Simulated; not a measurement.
# ScS: the cost of one run

Computed with an electronic-structure code (DFT PBE, scalar-relativistic, plane waves, PAW, unless a step's input says otherwise).

### 1 The starting structure

The structure is cubic, space group F-43m (No. 216). The conventional cell has a = 5.740 Å, b = 5.740 Å, c = 5.740 Å, α = 90.00°, β = 90.00°, γ = 90.00°. Sc (site symmetry -43m) is surrounded by 4 S at 2.49 Å. S (site symmetry -43m) has 4 Sc at 2.49 Å as nearest neighbours.

Coordinates:

```
CELL_PARAMETERS angstrom
0.00000 2.87019 2.87019
2.87019 0.00000 2.87019
2.87019 2.87019 0.00000
ATOMIC_POSITIONS crystal
Sc 0.00000 0.00000 0.00000
S 0.25000 0.25000 0.25000
```

The cell is invented: species swapped into a database cell of CdTe (F-43m, No. 216), with Sc on the Cd sites and S on the Te sites. Lengths come from tabulated atomic sizes and are only a guess.

### 2 The guess as it stands, on a coarse mesh

Input file input.yaml:

```yaml
crystal:
  lattice:
    - [0.0, 2.87018518, 2.87018518]
    - [2.87018518, 0.0, 2.87018518]
    - [2.87018518, 2.87018518, 0.0]
  atoms:
    - { symbol: Sc, position: [0.0, 0.0, 0.0] }
    - { symbol: S, position: [0.25, 0.25, 0.25] }
basis:
  ecutwfc: 420
kpoints:
  mp_grid: { grid: [6, 6, 6] }
hamiltonian:
  xc: pbe
scf:
  occupations: { method: gaussian, width: 0.1 }
  lower_state_search: "off"
output:
  forces: true
  stress: true
  eigenvalues: true
```

Started as:

```sh
$ dft run input.yaml --threads 1 --pin off --max-ram 2560MiB --backend cpu --events-out ev --progress --plain --runs-dir out
```

**Question.** How long does this run take on 1 thread of Intel Xeon Platinum 8259CL at 2.50GHz (Skylake/Cascade Lake), shared host, and how much memory does it need?

About 1.3 s, with a peak of 0.35 GiB.
